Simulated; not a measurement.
Input

```yaml
crystal:
  lattice:
    - [0.0, 1.9008071576, 1.9008071576]
    - [1.9008071576, 0.0, 1.9008071576]
    - [1.9008071576, 1.9008071576, 0.0]
  atoms:
    - { symbol: Rh, position: [0.0, 0.0, 0.0] }
hamiltonian:
  xc: r2scan
  pseudopotentials:
    kind: paw_fr
    paw:
      Rh: "pseudopotentials/Rh.paw"
basis:
  ecutwfc: 500
  fft_grid_basis: typed
kpoints:
  mp_grid: { grid: [14, 14, 14], shift: [0, 0, 0] }
magnetization:
  noncollinear: true
  spin_orbit: true
scf:
  occupations: { method: fermi_dirac, width: 0.1 }
```

Output

```
Engine: dft, x86_64-unknown-linux-gnu
Pseudopotentials: kind: paw_fr
Pseudopotential: Rh, paw_fr, valence charge 17, recommended cutoff 500 eV (meta_gga) 
Functional definition: r2SCAN
  parameter k0 = 0.174
  parameter k1 = 0.065
  parameter a1 = 4.9479
  exchange = r2scan_x(k0 = k0, k1 = k1, a1 = a1)
  correlation = r2scan_c
non-collinear run that drives no moment, with spin-orbit: no starting moment large enough to seed its density (crystal.atoms[].spin), no starting occupations that ask for one, no magnetisation constraint and no magnetic field, so the semilocal B_xc is pinned to zero
Crystal: 1 atoms, lattice volume = 13.735 Å³
Basis set: ecut = 500 eV, 339 PW (Γ), exchange–correlation on 80×80×80 points (64 copies of the dense FFT grid, shifted against one another)
Bands: 26, of which v1, the nominal top of the filled ones, is band 17 counted from 1 (16 counted from 0)
Symmetry: 48 space group operations + 48 with time reversal
Magnetic group: BNS 225.117 (UNI 1619), of the structure as read, at distance tolerance 2.4e-5 Å
k-points: 104 of 2744
Projection manifold: j_resolved (fully-relativistic pseudo-atomic orbitals)
Non-local potential: Rh, projectors of the file, l = 0: 3, l = 1: 4, l = 2: 4, l = 3: 2
PAW form: soft (Blöchl's): semilocal exchange-correlation on the pseudo side does not see the compensation charge
PAW frozen core: Rh, regenerated for the run's functional (the file was generated under x = pbe(κ = 0.804, μ = 0.2195149727645171), c = pbe(β = 0.06672455060314922))
PAW one-centre angular grid: Rh, 590 points (default); XC on 224 Gauss nodes
Initial density: superposition of atomic densities (chi_scale 0.1, normalization cell)
Initial wavefunctions: pseudopotential atomic-orbital guess
Functional: x = r2scan, c = r2scan; τ floored in thin density (d = 2e-4 eV/Å³)
SCF iter   1: F=—  HF=-6408.765807 eV  |F-HF|=—  |Δ(HF+E_count)|=         —  Δρ=1.05e-1  dr2=1.36e0  dr2_τ=9.61e-3  dr2_m=0.00e0 (ungated)  ethr=3.10e-3  |M|=0.00e0 ∫|m|=0.00e0 μB  |m|>n=0.0e0 m-floor=0.0e0 τ_xc=0.0e0  β_m=0.30  ⟨swp⟩=6.5  Hψ=6795  notcnv=0  defer=56
SCF iter   2: F=—  HF=-6408.400927 eV  |F-HF|=—  |Δ(HF+E_count)|=   3.65e-1  Δρ=3.61e-2  dr2=1.04e-1  dr2_τ=6.80e-3  dr2_m=0.00e0 (ungated)  ethr=3.10e-3  |M|=0.00e0 ∫|m|=0.00e0 μB  |m|>n=0.0e0 m-floor=0.0e0 τ_xc=0.0e0  β_m=0.35  ⟨swp⟩=2.6  Hψ=2741  notcnv=0  defer=270
SCF iter   3: F=—  HF=-6408.422907 eV  |F-HF|=—  |Δ(HF+E_count)|=   2.20e-2  Δρ=1.80e-2  dr2=1.32e-2  dr2_τ=4.07e-4  dr2_m=0.00e0 (ungated)  ethr=6.14e-4  |M|=0.00e0 ∫|m|=0.00e0 μB  |m|>n=0.0e0 m-floor=0.0e0 τ_xc=0.0e0  β_m=0.68  ⟨swp⟩=2.6  Hψ=2118  notcnv=0  defer=270
SCF iter   4: F=—  HF=-6408.429377 eV  |F-HF|=—  |Δ(HF+E_count)|=   6.47e-3  Δρ=7.49e-3  dr2=7.56e-3  dr2_τ=7.97e-5  dr2_m=0.00e0 (ungated)  ethr=7.78e-5  |M|=0.00e0 ∫|m|=0.00e0 μB  |m|>n=0.0e0 m-floor=0.0e0 τ_xc=0.0e0  β_m=0.58  ⟨swp⟩=2.4  Hψ=2270  notcnv=0  defer=270
SCF iter   5: F=—  HF=-6408.427582 eV  |F-HF|=—  |Δ(HF+E_count)|=   1.79e-3  Δρ=2.11e-3  dr2=6.13e-4  dr2_τ=4.29e-6  dr2_m=0.00e0 (ungated)  ethr=4.44e-5  |M|=0.00e0 ∫|m|=0.00e0 μB  |m|>n=0.0e0 m-floor=0.0e0 τ_xc=0.0e0  β_m=0.79  ⟨swp⟩=2.4  Hψ=1672  notcnv=0  defer=270
SCF iter   6: F=—  HF=-6408.427487 eV  |F-HF|=—  |Δ(HF+E_count)|=   9.56e-5  Δρ=5.61e-4  dr2=4.33e-5  dr2_τ=2.64e-7  dr2_m=0.00e0 (ungated)  ethr=3.61e-6  |M|=0.00e0 ∫|m|=0.00e0 μB  |m|>n=0.0e0 m-floor=0.0e0 τ_xc=0.0e0  β_m=0.85  ⟨swp⟩=2.3  Hψ=1649  notcnv=0  defer=270
SCF iter   7: F=—  HF=-6408.427479 eV  |F-HF|=—  |Δ(HF+E_count)|=   7.63e-6  Δρ=3.46e-5  dr2=1.66e-7  dr2_τ=1.27e-9  dr2_m=0.00e0 (ungated)  ethr=2.55e-7  |M|=0.00e0 ∫|m|=0.00e0 μB  |m|>n=0.0e0 m-floor=0.0e0 τ_xc=0.0e0  β_m=0.92  ⟨swp⟩=2.2  Hψ=1831  notcnv=0  defer=270
SCF iter   8: F=-6408.427479 eV  HF=-6408.427479 eV  |F-HF|=3.27e-11  |Δ(HF+E_count)|=   3.04e-8  Δρ=4.78e-6  dr2=1.39e-9  dr2_τ=1.97e-10  dr2_m=0.00e0 (ungated)  ethr=5.88e-10  |M|=0.00e0 ∫|m|=0.00e0 μB  |m|>n=0.0e0 m-floor=0.0e0 τ_xc=0.0e0  ⟨swp⟩=2.4  Hψ=2710  notcnv=0
SCF 1 converged in 8 iterations: F = -6408.427479 eV  dr2 = 1.39e-9
SCF converged after 8 iterations
Magnetization: |M| = 0.0000 μB,  M = (+0.0000, +0.0000, +0.0000) μB
Absolute magnetization: 0.0000 μB (∫|m|)
  site 0: m = (+0.0000, +0.0000, +0.0000) μB, |m| = 0.0000 μB  (R = 1.11 Å)
Free energy (F): -6408.427479 eV
Harris-Foulkes:  -6408.427479 eV  (|F-HF|=3.27e-11)
Internal energy: -6408.386989 eV  (E = F + TS)
E sigma→0 (E₀):  -6408.407234 eV
Entropy (-TS):   -0.040489 eV (-40.489 meV/atom)
Fermi energy:    22.243061 eV
--- Per-component energies (eV) ---
  E_band       = -102.201847
  E_kinetic    = 573.243847
  E_local      = -1562.643594  (includes V_loc(G=0)·N_el)
  E_nonlocal   = 354.488500
  E_hartree    = 549.998621
  E_xc         = -216.844820
  E_vxc        = -314.175694  (∫ρ·V_xc dr)
  E_paw        = -3596.814042  (= ΣΔE_a)
  E_vpaw       = -274.364870  (= ΣTr[D̂ρ^β])
  E_aug_tail   = 0.000689  (compensation charges beyond the density's cutoff)
  E_vtau       = 21.253411  (kinetic-family band-sum trace: ∫τ·v_τ [+ j·A + Jᵃ·Aᵃ] dr)
  E_ewald      = -2509.446077
  E_core_change = -0.370113  (= ΣΔE_core)
  E_smearing   = -0.040489  (= −TS)
  E_closure    = 0.000000  (closes the sum)
  Σ components = -6408.427479   (vs F -6408.427479, Δ=0.00e0)
```

The run behind this took 15 s on one thread (processor not recorded). The program was a development build.
